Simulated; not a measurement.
**Structure optimisation: calcium, bcc**

Theory: DFT, RPBE, plane waves (420 eV) with PAW, scalar-relativistic. (PAW data from PBE, frozen cores regenerated.)

k-point mesh 10×10×10, Fermi-Dirac smearing 0.1 eV, no spin polarisation. Cell and atoms relax.

Starting structure:

```
Ca
1.0
    -2.21776    2.21776    2.21776
     2.21776   -2.21776    2.21776
     2.21776    2.21776   -2.21776
Ca
1
Direct
  0.00000 0.00000 0.00000
```

Task: What cell does the relaxation end in?

Result: Im-3m with a = 4.463 Å; 44.46 Å³ per atom against 43.63 at the start (1.9 %).

Task: How much energy does the relaxation gain?

Result: 0.8 meV per atom.

The RPBE relaxation behind this needed 1.7 s of wall time on 2 threads (processor not recorded). The program was a development build.
